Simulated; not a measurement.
# A S vacancy in 1T monolayer SnS2, 47 atoms

The calculation used DFT, PBEsol, PAW, plane waves.

Command (of this form; memory limits and the device number are left out):

```sh
dft run in.yaml --threads 8 --pin off --runs-dir r --events-out ev --progress --plain --backend cuda
```

The input less its lattice and atoms:

```yaml
kpoints:
  mp_grid: { grid: [1, 1, 1] }
hamiltonian:
  xc: pbesol
scf:
  occupations: { method: fermi_dirac, width: 0.01 }
relax:
  f_tol: 0.03
  max_steps: 80
  escape_saddle: false
  adjacent_minimum: "off"
output:
  forces: true
  eigenvalues: true
  populations: true
```

Start:

```xyz
47
Lattice="14.5821 0.0000 0.0000 -7.2911 12.6285 0.0000 0.0000 0.0000 18.0000" Properties=species:S:1:pos:R:3 pbc="T T T"
Sn    7.2538   12.6279    9.0096
Sn   12.7554    3.1604    9.0199
Sn   -3.6431    6.3452    8.9927
Sn    9.1043    9.4546    8.9780
Sn   -3.6503   12.6215    8.9865
Sn    1.8249    3.1215    9.0123
Sn   -0.0259    6.3463    8.9693
Sn   -1.8344    9.4641    8.9724
Sn    7.2877    0.0256    9.0232
Sn    5.4820    3.1221    8.9853
Sn    3.6420    6.3198    8.9924
Sn    1.8228    9.4073    8.9817
Sn   10.9187    0.0130    9.0114
Sn    9.1422    3.1564    8.9948
Sn    7.3010    6.3105    8.9987
Sn    5.4551    9.5196    9.0075
S    -0.0009    2.1042   10.4929
S    -1.8201    5.2616   10.5152
S    -3.6272    8.4568   10.4751
S    -5.4607   11.5582   10.4765
S     3.6191    2.0943   10.4911
S    -0.0229    8.4261   10.4742
S    -1.8553   11.5544   10.4532
S     7.3388    2.0748   10.4736
S     5.4632    5.2515   10.4622
S     3.6357    8.3840   10.4634
S     1.8035   11.5828   10.4591
S    10.9514    2.1018   10.5041
S     9.1012    5.2642   10.4377
S     7.3017    8.3980   10.4580
S     5.4634   11.5664   10.4783
S     1.8430    1.0414    7.5301
S    -0.0076    4.1805    7.4955
S    -1.8205    7.3719    7.5081
S    -3.6596   10.5341    7.5129
S     5.5080    1.0686    7.5430
S     3.6178    4.2329    7.5194
S     1.8268    7.3494    7.5140
S     0.0112   10.4839    7.5173
S     9.1047    1.0779    7.4998
S     7.3297    4.1987    7.5322
S     5.4608    7.3616    7.5120
S     3.6574   10.5199    7.4944
S    12.7627    1.0138    7.5196
S    10.9473    4.2376    7.5494
S     9.1316    7.3812    7.5053
S     7.2823   10.5667    7.5536
```

Steps:

| step | energy less the first (eV) | largest force component (eV/Å) |
| --- | --- | --- |
| start | 0.000 | 0.703 |
| 1 | -0.232 | 0.075 |
| 2 | -0.248 | 0.105 |
| 3 | -0.281 | 0.201 |
| 4 | -0.352 | 0.220 |
| 5 | -0.413 | 0.263 |
| 6 | -0.482 | 0.090 |
| 7 | -0.492 | 0.099 |
| 8 | -0.493 | 0.100 |
| 9 | -0.501 | 0.018 |
| 10 | -0.501 | 0.018 |

A structure on the way, about -0.28 eV from the start:

```xyz
47
Lattice="14.5821 0.0000 0.0000 -7.2911 12.6285 0.0000 0.0000 0.0000 18.0000" Properties=species:S:1:pos:R:3 pbc="T T T"
Sn    0.0058    0.0171    9.0091
Sn   12.7298    3.1485    8.9804
Sn   -3.6063    6.2964    9.0444
Sn   -5.4481    9.4706    9.0998
Sn    3.6546    0.0057    9.0680
Sn    1.7553    3.1712    8.7974
Sn    0.1180    6.1968    9.0187
Sn   -1.7959    9.4367    9.0986
Sn   -0.0068   12.6284    9.0025
Sn    5.4303    3.1650    8.9976
Sn    3.7288    6.4096    8.6941
Sn    1.8032    9.4658    9.0447
Sn    3.6402   12.6177    8.9782
Sn    9.0911    3.1477    8.9934
Sn    7.3178    6.3087    9.0218
Sn    5.4820    9.5000    9.0236
S     0.0306    2.1546   10.4306
S    -1.8294    5.2117   10.5076
S    -3.6296    8.3867   10.5552
S    -5.4735   11.6167   10.5278
S     3.5421    2.1948   10.4308
S     0.0243    8.3791   10.5312
S    -1.7966   11.5869   10.5218
S     7.2561    2.1153   10.4691
S     5.3200    5.3270   10.3861
S     3.6431    8.3175   10.4151
S     1.8290   11.5812   10.4819
S    10.9207    2.0856   10.4562
S     9.1057    5.2398   10.4891
S     7.2628    8.4038   10.5123
S     5.4779   11.5974   10.4801
S     1.8362    1.0118    7.5042
S    -0.1024    4.1470    7.3475
S    -1.7410    7.3264    7.6262
S    -3.6262   10.5004    7.6270
S     5.4427    1.0347    7.5455
S     3.6267    4.2355    7.3919
S     1.8430    7.4040    7.4100
S    -0.0198   10.5027    7.5677
S     9.0819    1.0470    7.5252
S     7.2664    4.2251    7.5331
S     5.5900    7.4421    7.4459
S     3.6431   10.4978    7.5432
S    12.7556    1.0311    7.5185
S    10.8983    4.2160    7.5312
S     9.1563    7.3817    7.5927
S     7.3246   10.5278    7.5802
```

End:

```
Sn S
1.0
    14.58210    0.00000    0.00000
    -7.29105   12.62847    0.00000
     0.00000    0.00000   18.00000
Sn S
16 31
Direct
  0.99672 0.99744 0.49865
  0.99953 0.25087 0.50191
  0.00227 0.49817 0.50726
  0.00109 0.74858 0.50129
  0.24932 0.99709 0.49770
  0.23695 0.23456 0.48019
  0.25666 0.49317 0.52532
  0.25152 0.74744 0.50733
  0.49966 0.00056 0.50060
  0.49846 0.25125 0.49449
  0.51514 0.51275 0.48030
  0.49883 0.75021 0.50209
  0.74900 0.00069 0.50021
  0.74917 0.25005 0.50050
  0.75259 0.50038 0.49764
  0.75226 0.75298 0.49868
  0.08978 0.16715 0.57797
  0.06541 0.40488 0.59301
  0.08236 0.66727 0.58711
  0.08349 0.91826 0.58020
  0.32895 0.17611 0.57255
  0.34479 0.68429 0.59314
  0.33384 0.92227 0.58322
  0.58018 0.16956 0.58031
  0.57362 0.42073 0.57259
  0.58260 0.65996 0.57807
  0.58431 0.91829 0.58242
  0.83151 0.16545 0.58233
  0.82746 0.41587 0.58315
  0.83143 0.66614 0.58020
  0.83394 0.91578 0.58230
  0.15969 0.06901 0.40885
  0.16028 0.32846 0.41637
  0.17571 0.57405 0.43506
  0.16760 0.82657 0.42061
  0.41590 0.08285 0.41591
  0.41233 0.33746 0.41157
  0.42115 0.58936 0.41656
  0.41444 0.83311 0.42101
  0.66468 0.08497 0.41832
  0.66677 0.33380 0.41584
  0.68059 0.58998 0.40886
  0.66579 0.83357 0.41910
  0.91608 0.08381 0.41905
  0.91661 0.33530 0.42089
  0.92316 0.58211 0.42057
  0.91735 0.83232 0.41744
```

The run converged.

Time: 20 s of wall time on one NVIDIA GB300 with 8 processor threads, on a host shared with other runs; peak host memory 2.3 GiB.

(1) How much energy did the relaxation gain, and which atom moved most?

Answers

(1) 0.50 eV in 10 steps, from a start with small random displacements; atom 7 (Sn) moved 0.53 Å, the median atom 0.09 Å (drift of the whole cell removed).
